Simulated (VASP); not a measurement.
# Si3Ge (R3m) in VASP: a series of runs, part 3 of 3

VASP 6.6.1. Earlier steps stand in the parts before.

### 4 Relaxation of cell and atoms, PBE

This run uses another cell than the first one, of 17.89 Å³/atom, 0.863 times its volume.

INCAR reads:

```
PREC     = Accurate       # precision mode
ENCUT    = 600            # plane-wave cutoff, eV
EDIFF    = 1E-6           # SCF threshold, eV
ISMEAR   = -1             # smearing method
SIGMA    = 0.02           # smearing width, eV
LREAL    = False          # projectors in reciprocal space
LASPH    = True           # aspherical terms in the spheres
NELM     = 100            # most SCF steps
ALGO     = Normal         # electronic algorithm
ISIF     = 3              # what is computed and relaxed
LWAVE    = False          # write WAVECAR
LCHARG   = False          # write CHGCAR
GGA      = PE             # functional
IBRION   = 2              # ionic algorithm
NSW      = 80             # ionic steps
EDIFFG   = -0.005         # ionic threshold
```

KPOINTS reads:

```
Automatic mesh
0
Gamma
  8 8 8
```

POSCAR reads:

```
Si3Ge
1.0
    1.8493647558      1.0677312396      6.0400000000
   -1.8493647558      1.0677312396      6.0400000000
    0.0000000000     -2.1354624792      6.0400000000
Si Ge
3 1
Direct
    1.0000000000      0.0000000000      0.0000000000
    0.5000000000      0.5000000000      0.5000000000
    0.3750000000      0.3750000000      0.3750000000
    0.8750000000      0.8750000000      0.8750000000
```

Potentials or basis: VASP PAW PBE potentials, release 64 (Si, Ge_d).

Launch:

```
$ cat potpaw_PBE.64/Si/POTCAR potpaw_PBE.64/Ge_d/POTCAR > POTCAR
$ mpirun -np 1 vasp_std > vasp.out
```

OUTCAR:

```text
PREC = Accurate
   ENCUT = 600
   EDIFF = 1E-6
   ISMEAR = -1
   LREAL = False
   LASPH = True
   NELM = 100
   ISIF = 3
   GGA = PE
   IBRION = 2
   NSW = 80
   EDIFFG = -0.005

 ion  position               nearest neighbor table
   1  0.000  0.000  0.000-   4 2.27   3 2.27   3 2.27   3 2.27
   2  0.500  0.500  0.500-   3 2.27   4 2.27   4 2.27   4 2.27
   3  0.375  0.375  0.375-   2 2.27   1 2.27   1 2.27   1 2.27
   4  0.875  0.875  0.875-   1 2.27   2 2.27   2 2.27   2 2.27

  LATTYP: Found a trigonal (rhomboedric) cell.
 ALAT       =     6.4063874376
 COS(alpha) =     0.8333333333

  Lattice vectors:

 A1 = (   1.8493647558,   1.0677312396,   6.0400000000)
 A2 = (  -1.8493647558,   1.0677312396,   6.0400000000)
 A3 = (   0.0000000000,  -2.1354624792,   6.0400000000)

Analysis of symmetry for initial positions (statically):
=====================================================================
 Subroutine PRICEL returns:
 Original cell was already a primitive cell.

 Routine SETGRP: Setting up the symmetry group for a
 trigonal (rhombohedral) supercell.

 Subroutine GETGRP returns: Found  6 space group operations
 (whereof  6 operations were pure point group operations)
 out of a pool of 12 trial point group operations.

The static configuration has the point symmetry C_3v.

Analysis of symmetry for dynamics (positions and initial velocities):
=====================================================================
 Subroutine PRICEL returns:
 Original cell was already a primitive cell.

 Routine SETGRP: Setting up the symmetry group for a
 trigonal (rhombohedral) supercell.

 Subroutine GETGRP returns: Found  6 space group operations
 (whereof  6 operations were pure point group operations)
 out of a pool of 12 trial point group operations.

The dynamic configuration has the point symmetry C_3v.

 Subroutine INISYM returns: Found  6 space group operations
 (whereof  6 operations are pure point group operations),
 and found     1 'primitive' translations

[... 103 lines left out ...]
   NFREE  =      1    steps in history (QN), initial steepest desc. (CG)
   ISIF   =      3    stress and relaxation
   ISYM   =      2    0-nonsym 1-usesym 2-fastsym
   POTIM  = 0.5000    time-step for ionic-motion
   TEBEG  =    0.0;   TEEND  =   0.0 temperature during run
   PSTRESS=    0.0 pullay stress
   NELECT =      26.0000    total number of electrons
   NUPDOWN=      -1.0000    fix difference up-down
   EMIN   =  10.00;   EMAX   =-10.00  energy-range for DOS
   EFERMI =   0.00;   METHOD = LEGACY
   ISMEAR =    -1;   SIGMA  =   0.02  broadening in eV -4-tet -1-fermi 0-gaus
   EFERMI_NEDOS =   21; number of points for ismear=-14 and -15
   IALGO  =     38    algorithm
   IMIX   =      4    mixing-type and parameters
     AMIX     =   0.40;   BMIX     =  1.00
     AMIX_MAG =   1.60;   BMIX_MAG =  1.00
  volume/ion in A,a.u.               =      17.89       120.73
  Fermi-wavevector in a.u.,A,eV,Ry     =   1.168176  2.207533 18.566997  1.364636
  Thomas-Fermi vector in A             =   2.304666
   LORBIT       =      0    0 simple, 1 ext, 2 COOP (PROOUT), +10 PAW based schemes
   GGA     = PE    functional components
   LHFCALC =     F    Hartree Fock is set to
   AEXX    =    0.0000 exact exchange contribution
   IVDW    =     0    specifies the selected vdW correction
   LEPSILON=     F    determine dielectric tensor
   LRPA    =     F    only Hartree local field effects (RPA)
 conjugate gradient relaxation of ions
 non-spin polarized calculation
  energy-cutoff  :      600.00
  volume of cell :       71.56
 maximum number of plane-waves:      2437
 NGX is ok and might be reduce to    54
   NGX = 25   NGY = 25   NGZ = 25

--------------------------------------- Ionic step        1  -------------------------------------------

 number of electron      26.0000005 magnetization

 Free energy of the ion-electron system (eV)
  ---------------------------------------------------
  ext. energy  EPLUGINS =         0.00000000
  ---------------------------------------------------
  free energy    TOTEN  =       -20.02137974 eV

  energy without entropy =      -20.02137792  energy(sigma->0) =      -20.02137883

 E-fermi :   7.3134     XC(G=0): -10.1661

 val. band max:        7.1613246482   @ k =   0.0000   0.0000   0.0000
 cond. band min:       7.4802190475   @ k =   0.5000   0.5000   0.0000
 fundamental gap:      0.3188943993
 Fermi energy:         7.3133688470
[... 1076 lines left out ...]
  FREE ENERGIE OF THE ION-ELECTRON SYSTEM (eV)
  ---------------------------------------------------
  free  energy   TOTEN  =       -20.7244857174 eV

  energy  without entropy=      -20.7244857154  energy(sigma->0) =      -20.72448572

[... ionic steps 4 to 12 ...]

--------------------------------------- Ionic step       13  -------------------------------------------

 number of electron      26.0000004 magnetization

------------------------ aborting loop because EDIFF is reached ----------------------------------------
[... 71 lines left out ...]
--------------------------------------- Ionic step       15  -------------------------------------------

 number of electron      26.0000004 magnetization

 Free energy of the ion-electron system (eV)
  ---------------------------------------------------
  ext. energy  EPLUGINS =         0.00000000
  ---------------------------------------------------
  free energy    TOTEN  =       -20.72719273 eV

  energy without entropy =      -20.72719272  energy(sigma->0) =      -20.72719272

 E-fermi :   5.6853     XC(G=0):  -9.4604

 val. band max:        5.4004661525   @ k =   0.0000   0.0000   0.0000
 cond. band min:       5.9956619742   @ k =  -0.3750  -0.3750   0.2500
 fundamental gap:      0.5951958217
 Fermi energy:         5.6853097448
[... 511 lines left out ...]
  FREE ENERGIE OF THE ION-ELECTRON SYSTEM (eV)
  ---------------------------------------------------
  free  energy   TOTEN  =       -20.7271927262 eV

  energy  without entropy=      -20.7271927226  energy(sigma->0) =      -20.72719272

 reached required accuracy - stopping structural energy minimisation
```

OSZICAR:

```text
N       E                     dE             d eps       ncg     rms          rms(c)
DAV:   1     0.161506913931E+03    0.16151E+03   -0.13559E+04  2319   0.286E+03
DAV:   2     0.700119123920E+00   -0.16081E+03   -0.15743E+03  2306   0.538E+02
DAV:   3    -0.198418174342E+02   -0.20542E+02   -0.19921E+02  2810   0.127E+02
DAV:   4    -0.204855210380E+02   -0.64370E+00   -0.64207E+00  2831   0.225E+01
[... 99 lines left out ...]
DAV:   3    -0.207271931372E+02    0.17161E-05   -0.31950E-06  1888   0.279E-02    0.179E-03
DAV:   4    -0.207271929179E+02    0.21939E-06   -0.29973E-07  1137   0.917E-03
  14 F= -.20727193E+02 E0= -.20727193E+02  d E =-.311155E-05
       N       E                     dE             d eps       ncg     rms          rms(c)
DAV:   1    -0.207271928569E+02    0.28032E-06   -0.53294E-06  1793   0.335E-02    0.271E-03
DAV:   2    -0.207271927262E+02    0.13075E-06   -0.47036E-07  1117   0.122E-02
  15 F= -.20727193E+02 E0= -.20727193E+02  d E =-.291987E-05
```

CONTCAR:

```text
Si3Ge
   1.00000000000000
     1.9557171272767948    1.1291338099026484    6.3843797838396981
    -1.9557171272767948    1.1291338099026484    6.3843797838396981
     0.0000000000000000   -2.2582676198052969    6.3843797838396981
  Si              Ge
     3     1
Direct
     0.0015934367805874    0.0015934367805874    0.0015934367805874
     0.4984400234654156    0.4984400234654156    0.4984400234654156
     0.3750212546565968    0.3750212546565968    0.3750212546565968
     0.8749452850974004    0.8749452850974004    0.8749452850974004

  0.00000000E+00  0.00000000E+00  0.00000000E+00
  0.00000000E+00  0.00000000E+00  0.00000000E+00
  0.00000000E+00  0.00000000E+00  0.00000000E+00
  0.00000000E+00  0.00000000E+00  0.00000000E+00
```

Wall time 14 min (1 thread of Intel Xeon 6975P-C (Granite Rapids), shared host); peak memory 0.47 GiB.

Results:

```
Free energy                            : -20.7272 eV
Relaxed volume                         : 21.15 Å³/atom
Relaxed cell                           : a = 6.772 Å, b = 6.772 Å, c = 6.772 Å, α = 33.57°, β = 33.57°, γ = 33.57°
Space group after relaxing (to 0.05 Å) : R3m (No. 160)
Energy gained by relaxing              : 176.5 meV/atom
Ionic steps                            : 15
Pressure after relaxing                : 0.0 GPa
Largest force after relaxing           : 0.004 eV/Å
Band gap on the k mesh                 : 0.60 eV, indirect (least direct gap 1.06 eV)
```

Forces on the atoms (eV/Å):
```
Si   0.000  0.000  0.002
Si   0.000  0.000  0.000
Si   0.000  0.000 -0.004
Ge   0.000  0.000  0.002
```

The path:
| step | energy change (eV) | largest force (eV/Å) | pressure (GPa) | volume (Å³) |
| --- | --- | --- | --- | --- |
| 1 | 0.0000 | 0.5696 | 19.69 | 71.56 |
| 2 | -0.3543 | 0.0459 | -8.11 | 96.84 |
| 3 | -0.7031 | 0.1935 | -0.19 | 84.82 |
| 4 | -0.7031 | 0.1983 | 0.05 | 84.54 |
| 5 | -0.7054 | 0.0760 | 0.17 | 84.48 |
| 6 | -0.7057 | 0.0219 | 0.19 | 84.45 |
| 7 | -0.7058 | 0.0055 | -0.13 | 84.75 |
| 8 | -0.7058 | 0.0102 | 0.03 | 84.60 |
| 9 | -0.7058 | 0.0068 | -0.07 | 84.64 |
| 10 | -0.7058 | 0.0090 | 0.02 | 84.62 |
| 11 | -0.7058 | 0.0076 | -0.06 | 84.63 |
| 12 | -0.7058 | 0.0088 | -0.03 | 84.62 |
| 13 | -0.7058 | 0.0028 | 0.09 | 84.58 |
| 14 | -0.7058 | 0.0053 | 0.00 | 84.59 |
| 15 | -0.7058 | 0.0044 | 0.01 | 84.59 |

Final structure:
```
CELL_PARAMETERS angstrom
1.95572 1.12913 6.38438
-1.95572 1.12913 6.38438
0.00000 -2.25827 6.38438
ATOMIC_POSITIONS crystal
Si 0.00159 0.00159 0.00159
Si 0.49844 0.49844 0.49844
Si 0.37502 0.37502 0.37502
Ge 0.87495 0.87495 0.87495
```

Caveat: the volume moved by over 15 % at a fixed basis, so the end points are rough.

### 5 Overview

| task | level | cell | cutoff (eV) | gap on the mesh (eV) | pressure (GPa) |
| --- | --- | --- | --- | --- | --- |
| single point | r2SCAN | R3m, 20.72 Å³/atom | 520 | 0.77 | -0.1 |
| single point | PBE | R3m, 21.17 Å³/atom | 520 | 0.60 | -0.1 |
| relaxation of cell and atoms | PBE | relaxed | 600 | 0.60 | 0.0 |

Alike in all rows: potentials or basis VASP PAW PBE potentials, release 64 (Si, Ge_d); no spin polarisation; k mesh 8 × 8 × 8; smearing fermi-dirac 0.02 eV.

Caveats: the PAW data sets were made with another functional, which shifts forces and pressure a little (some runs); the volume moved by over 15 % at a fixed basis, so the end points are rough (some runs).

Total energies depend on the potentials used, so only differences within one code and one set of settings carry meaning.
